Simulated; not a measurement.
LiLaO2, ordered on the rocksalt lattice (R-3m) with 4 atoms a cell, relaxed with r2SCAN: 7 runs in a PAW code, each a construction of maximally localised Wannier functions. The symmetry is R-3m (No. 166, trigonal); conventional cell a = 3.631 Å, c = 15.116 Å, 14.38 Å³ an atom. Li has 6 O at 2.46 Å; La has 6 O at 2.43 Å; O has 3 La at 2.43 Å and 3 Li at 2.46 Å. Computed, not measured; no magnetism was allowed, and whether the structure is a known phase isn't checked.

```yaml
crystal:
  lattice:
    - [1.81552, 1.04819, 5.03883]
    - [-1.81552, 1.04819, 5.03883]
    - [0.00000, -2.09638, 5.03883]
  atoms:
    - { symbol: Li, position: [0.00000, 0.00000, 0.00000] }
    - { symbol: La, position: [0.50000, 0.50000, 0.50000] }
    - { symbol: O, position: [0.24764, 0.24764, 0.24764] }
    - { symbol: O, position: [0.75236, 0.75236, 0.75236] }
```

Windows count from the top of the filled bands; a dash means that no such window was set (without an outer window there is no disentanglement).

| functional | SCF mesh | trial orbitals | functions | mesh | window (eV) | frozen (eV) | Ω total (Å²) | Ω invariant (Å²) | largest spread (Å²) | least projectability | interpolation miss of the model's filled bands (eV, to the nearest computed level) |
| --- | --- | --- | --- | --- | --- | --- | --- | --- | --- | --- | --- |
| PBE | 6×6×6 | O s, O p | 8 | 6×6×6 | – | – | 11.70 | 11.07 | 1.78 | 0.51 | 0.005 |
| PBE | 6×6×6 | O s, O p | 8 | 4×4×4 | – | – | 10.88 | 10.16 | 1.50 | 0.51 | 0.073 |
| PBE | 6×6×6 | O s, O p | 8 | 8×8×8 | – | – | 12.00 | 11.42 | 1.83 | 0.51 | 0.001 |
| PBE | 6×6×6 | O p | 6 | 6×6×6 | – | – | 8.58 | 8.52 | 1.43 | 0.83 | 0.003 |
| r2SCAN | 6×6×6 | O s, O p | 8 | 6×6×6 | – | – | 10.94 | 10.33 | 1.68 | 0.56 | 0.003 |
| HSE06 | 6×6×6 | O s, O p | 8 | 6×6×6 | – | – | 10.82 | 10.22 | 1.66 | 0.56 | – |
| HSE06 | 6×6×6 | O p | 6 | 6×6×6 | – | – | 8.21 | 8.17 | 1.37 | 0.85 | – |

A dash in the last column means that the miss wasn't evaluated.

For O s, O p with PBE the spread goes 10.88 Å² (4×4×4), 11.70 Å² (6×6×6), 12.00 Å² (8×8×8): finite differences on a coarse mesh understate it.

Spin-orbit coupling is left out.

Timing: 7 timed runs behind this (inputs of 4 atoms) took 2.4 s to 6.6 min of wall time each (median 4.5 s), on 4 threads of Arm Neoverse V1. Launch command: `dft run input.yaml --threads 4 --pin off --max-ram 3686MiB --backend cpu --events-out ev --progress --plain --runs-dir out`. The hosts were shared with other jobs. The program was a development build.
